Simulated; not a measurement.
Li started in the widest void in diamond Si, 65 atoms, charge +2

Computed with DFT, PBEsol, PAW, plane waves.

Command:

```sh
dft run in.yaml --threads 8 --pin off --max-ram 118750MiB --runs-dir r --events-out ev --progress --plain --backend cuda --devices 0, --max-vram 170GiB
```

The input less its lattice and atoms (starting moments on atoms near the defect: 1 μB in all):

```yaml
crystal:
  symmetry: { detect: false }
kpoints:
  mp_grid: { grid: [1, 1, 1], shift: [0.25, 0.25, 0.25] }
hamiltonian:
  xc: pbesol
total_charge: 2
magnetization:
  spin_polarized: true
scf:
  occupations: { method: fermi_dirac, width: 0.01 }
relax:
  f_tol: 0.03
  max_steps: 80
  escape_saddle: false
  adjacent_minimum: "off"
output:
  forces: true
  eigenvalues: true
  populations: true
  charged_corrections: { epsilon: 11.7 }
```

Start:

```xyz
65
Lattice="10.8656 0.0000 0.0000 0.0000 10.8656 0.0000 0.0000 0.0000 10.8656" Properties=species:S:1:pos:R:3 pbc="T T T"
Si    0.0035    0.0456    0.0052
Si    0.0257    0.0101    5.3953
Si   10.8525    5.4363    0.0101
Si   10.8446    5.4464    5.4350
Si    5.4566   10.8569   10.8565
Si    5.4480    0.0100    5.4174
Si    5.4177    5.4293   10.8558
Si    5.4349    5.4842    5.4284
Si    1.3795    1.3595    1.3696
Si    1.3476    1.3525    6.7862
Si    1.3338    6.7756    1.3773
Si    1.3488    6.7926    6.8078
Si    6.8045    1.3294    1.3522
Si    6.8118    1.3412    6.7769
Si    6.8105    6.8031    1.3966
Si    6.8408    6.7993    6.7748
Si    2.7231    2.7174   10.8576
Si    2.7106    2.7101    5.4298
Si    2.7112    8.1459    0.0262
Si    2.6975    8.1682    5.4180
Si    8.1405    2.7239   10.8522
Si    8.1286    2.6978    5.4537
Si    8.1145    8.1386   10.8599
Si    8.1561    8.1505    5.4057
Si    4.0670    4.0922    1.3393
Si    4.0720    4.0784    6.7931
Si    4.0710    9.5288    1.3760
Si    4.0942    9.4944    6.7899
Si    9.4781    4.0711    1.3843
Si    9.4875    4.0750    6.7961
Si    9.5311    9.5087    1.3426
Si    9.4872    9.5155    6.7796
Si    2.7208    0.0134    2.7236
Si    2.7107   10.8306    8.1349
Si    2.7553    5.4654    2.7357
Si    2.7172    5.4117    8.1511
Si    8.1684   10.8357    2.7323
Si    8.1286   10.8626    8.1107
Si    8.1244    5.4055    2.6921
Si    8.1499    5.4342    8.1870
Si    4.0325    1.3349    4.0723
Si    4.0709    1.2956    9.4960
Si    4.0795    6.8096    4.0653
Si    4.0842    6.8046    9.5265
Si    9.5419    1.3699    4.0383
Si    9.5125    1.3546    9.4913
Si    9.5148    6.7738    4.0503
Si    9.5177    6.7994    9.4995
Si    0.0393    2.7151    2.7448
Si    0.0229    2.6977    8.1740
Si    0.0011    8.1865    2.7034
Si   10.8592    8.1502    8.1835
Si    5.4421    2.7163    2.7277
Si    5.4366    2.7207    8.1660
Si    5.3986    8.1589    2.6503
Si    5.4158    8.1342    8.1275
Si    1.4074    4.0440    4.0660
Si    1.3578    4.0801    9.4926
Si    1.3362    9.5285    4.0748
Si    1.3714    9.4863    9.5077
Si    6.7681    4.1086    4.0505
Si    6.7459    4.0834    9.5054
Si    6.8169    9.4965    4.0886
Si    6.8198    9.5158    9.4906
Li    4.0833    4.0878    4.0752
```

Steps:

```json
{"step": "start", "energy less the first (eV)": "0.000", "largest force component (eV/Å)": "1.021"}
{"step": "1", "energy less the first (eV)": "-0.594", "largest force component (eV/Å)": "0.253"}
{"step": "2", "energy less the first (eV)": "-0.627", "largest force component (eV/Å)": "0.068"}
{"step": "3", "energy less the first (eV)": "-0.632", "largest force component (eV/Å)": "0.013"}
```

A structure on the way, about -0.59 eV from the start:

```xyz
65
Lattice="10.8656 0.0000 0.0000 0.0000 10.8656 0.0000 0.0000 0.0000 10.8656" Properties=species:S:1:pos:R:3 pbc="T T T"
Si   10.8591    0.0114   10.8654
Si   10.8590   10.8591    5.4185
Si   10.8550    5.4305   10.8571
Si   10.8591    5.4473    5.4416
Si    5.4275   10.8617   10.8496
Si    5.4431    0.0099    5.4382
Si    5.4393    5.4378   10.8624
Si    5.4802    5.4971    5.4732
Si    1.3544    1.3557    1.3557
Si    1.3175    1.3184    6.8267
Si    1.3248    6.8182    1.3246
Si    1.3520    6.7950    6.7967
Si    6.8319    1.3119    1.3152
Si    6.8094    1.3558    6.7852
Si    6.8066    6.7986    1.3575
Si    6.8418    6.8266    6.8273
Si    2.7093    2.7164    0.0053
Si    2.6649    2.6720    5.4767
Si    2.7190    8.1611   10.8569
Si    2.7040    8.1552    5.4372
Si    8.1580    2.7197   10.8505
Si    8.1494    2.7151    5.4427
Si    8.1453    8.1487   10.8554
Si    8.1568    8.1591    5.4238
Si    4.0786    4.0789    1.3419
Si    4.0741    4.0769    6.7918
Si    4.0846    9.5039    1.3618
Si    4.0853    9.5030    6.7862
Si    9.4967    4.0780    1.3556
Si    9.5097    4.0713    6.7858
Si    9.5140    9.5021    1.3421
Si    9.5057    9.5060    6.7917
Si    2.7158    0.0042    2.7095
Si    2.7232   10.8506    8.1530
Si    2.6826    5.4805    2.6859
Si    2.7081    5.4351    8.1469
Si    8.1648   10.8501    2.7225
Si    8.1445   10.8620    8.1375
Si    8.1402    5.4300    2.7053
Si    8.1657    5.4247    8.1664
Si    4.0632    1.3465    4.0726
Si    4.0744    1.3546    9.4983
Si    4.0717    6.7980    4.0723
Si    4.0841    6.7892    9.5109
Si    9.5178    1.3637    4.0636
Si    9.5124    1.3499    9.4970
Si    9.5116    6.7846    4.0690
Si    9.5153    6.7967    9.5018
Si    0.0003    2.7210    2.7176
Si   10.8594    2.7204    8.1636
Si   10.8558    8.1680    2.7130
Si   10.8602    8.1544    8.1601
Si    5.4842    2.6724    2.6718
Si    5.4445    2.7211    8.1453
Si    5.4323    8.1470    2.6974
Si    5.4200    8.1594    8.1537
Si    1.3568    4.0607    4.0808
Si    1.3627    4.0715    9.4997
Si    1.3532    9.5094    4.0764
Si    1.3545    9.5044    9.5025
Si    6.7910    4.0762    4.0676
Si    6.7818    4.0750    9.5050
Si    6.7992    9.5058    4.0799
Si    6.8028    9.5092    9.5035
Li    4.0744    4.0681    4.0655
```

End:

```
Si Li
1.0
    10.86558    0.00000    0.00000
     0.00000   10.86558    0.00000
     0.00000    0.00000   10.86558
Si Li
64 1
Direct
  0.99972 0.00011 0.99972
  0.99906 0.99949 0.49892
  0.99900 0.49934 0.99901
  0.99981 0.50088 0.50047
  0.49893 0.99953 0.99900
  0.50041 0.00049 0.50032
  0.50043 0.50084 0.99987
  0.50505 0.50568 0.50507
  0.12498 0.12431 0.12432
  0.12183 0.12132 0.62803
  0.12184 0.62780 0.12140
  0.12505 0.62508 0.62501
  0.62882 0.12118 0.12108
  0.62557 0.12469 0.62487
  0.62555 0.62507 0.12450
  0.62942 0.62892 0.62883
  0.24918 0.24959 0.99967
  0.24540 0.24596 0.50414
  0.25035 0.75087 0.99920
  0.24945 0.75032 0.50046
  0.75068 0.25076 0.99893
  0.74991 0.24994 0.50032
  0.74994 0.75047 0.99997
  0.75102 0.75145 0.49927
  0.37523 0.37457 0.12308
  0.37538 0.37508 0.62575
  0.37529 0.87457 0.12485
  0.37544 0.87487 0.62427
  0.87507 0.37476 0.12487
  0.87531 0.37489 0.62437
  0.87540 0.87470 0.12447
  0.87550 0.87502 0.62508
  0.24925 0.99994 0.24925
  0.25046 0.99938 0.75064
  0.24564 0.50428 0.24578
  0.24937 0.50071 0.74995
  0.75074 0.99936 0.25044
  0.74996 0.00039 0.74994
  0.74992 0.50076 0.24944
  0.75103 0.49963 0.75106
  0.37512 0.12339 0.37431
  0.37525 0.12511 0.87440
  0.37534 0.62594 0.37482
  0.37529 0.62445 0.87467
  0.87515 0.12510 0.37460
  0.87538 0.12453 0.87461
  0.87528 0.62449 0.37473
  0.87545 0.62529 0.87488
  0.99962 0.24963 0.24914
  0.99902 0.25080 0.75057
  0.99912 0.75094 0.25046
  0.99990 0.75046 0.75004
  0.50448 0.24583 0.24521
  0.50035 0.24999 0.74983
  0.50036 0.75036 0.24951
  0.49919 0.75145 0.75104
  0.12353 0.37459 0.37464
  0.12552 0.37469 0.87452
  0.12557 0.87457 0.37470
  0.12515 0.87472 0.87472
  0.62642 0.37501 0.37478
  0.62497 0.37485 0.87469
  0.62500 0.87484 0.37476
  0.62571 0.87502 0.87481
  0.37530 0.37450 0.37479
```

The calculation finished and met its thresholds.

Time: 3.3 s of wall time on one NVIDIA GB200 with 8 processor threads, on a host shared with other runs; peak host memory 1.8 GiB.

Task: How much energy did the relaxation gain, and which atom moved most?

Result: 0.63 eV in 3 steps, from a start with small random displacements (neighbours that lie too close to an added atom are first pushed off); atom 35 (Si) moved 0.11 Å, the median atom 0.03 Å (drift of the whole cell removed).

The moment started at 1 μB and ended at 0.7 μB; no other spin state is shown. The one k point has no symmetry partners, which can distort the end along one axis.
